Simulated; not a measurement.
Ta₂H₃: stable or not

It was reached by relaxing an invented guess, and it needn't be the stable form of this composition.

Level of theory: DFT PBE, scalar-relativistic, plane waves, PAW. Plane waves to 420 eV, a 14×14×8 mesh through Γ for the 5-atom cell and 0.10 eV Gaussian smearing; no spin polarisation.

```cif
data_structure
_symmetry_space_group_name_H-M 'P 1'
_symmetry_Int_Tables_number 1
_cell_length_a 3.1054
_cell_length_b 3.1054
_cell_length_c 5.3732
_cell_angle_alpha 90.612
_cell_angle_beta 90.612
_cell_angle_gamma 57.367
_cell_volume 43.63
loop_
_atom_site_label
_atom_site_type_symbol
_atom_site_fract_x
_atom_site_fract_y
_atom_site_fract_z
_atom_site_occupancy
Ta1 Ta 0.66675 0.66675 0.26648 1
Ta2 Ta 0.33325 0.33325 0.73352 1
H1 H 0.00000 0.00000 0.50000 1
H2 H 0.66069 0.66069 0.89288 1
H3 H 0.33931 0.33931 0.10712 1
```

Energies over the elements count from the elements' standard structures at the same level (H₂ as a molecule), with no fitted energy shifts.

Question: These tests were run: energy against the elements; random kick, then relaxation without symmetry; phonons at Γ; elastic tensor. What do they show?

Answer:

```
                                         test                       result
                  energy against the elements                −0.09 eV/atom
random kick, then relaxation without symmetry                      returns
                                 phonons at Γ  lowest optical mode 88 cm⁻¹
                               elastic tensor      least eigenvalue -4 GPa
```

It fails none of these tests outright. Other phases of the system weren't compared here, so this isn't yet thermodynamic stability. Phonons away from Γ weren't computed. Undecided within the accuracy: elastic tensor.

These runs have no spin–orbit coupling, which can matter for Ta. The cell is a metal run without spin; a magnetic state may lie lower. With hydrogen, zero-point motion can shift formation energies by some tens of meV/atom. The kick test ran on a coarse mesh. The run for the phonons used a 16×16×8 k mesh and Fermi–Dirac smearing of 0.15 eV. The run for the elastic tensor used a 16×16×8 k mesh and Fermi–Dirac smearing of 0.15 eV.

Wall time of the runs, where recorded: PBE single point (5 atoms), 2.7 s; PBE cell relaxation (2 runs, 5 atoms), 63 s to 2.5 min each; PBE phonon run, 6.3 min; PBE elastic-constant run (5 atoms), 33 min. They ran on one thread of Arm Neoverse V1. Launch command: `dft run input.yaml --threads 1 --pin off --max-ram 2560MiB --backend cpu --events-out ev --progress --plain --runs-dir out`. This isn't a like-for-like benchmark. The hosts were shared with other jobs. The program was a development build.
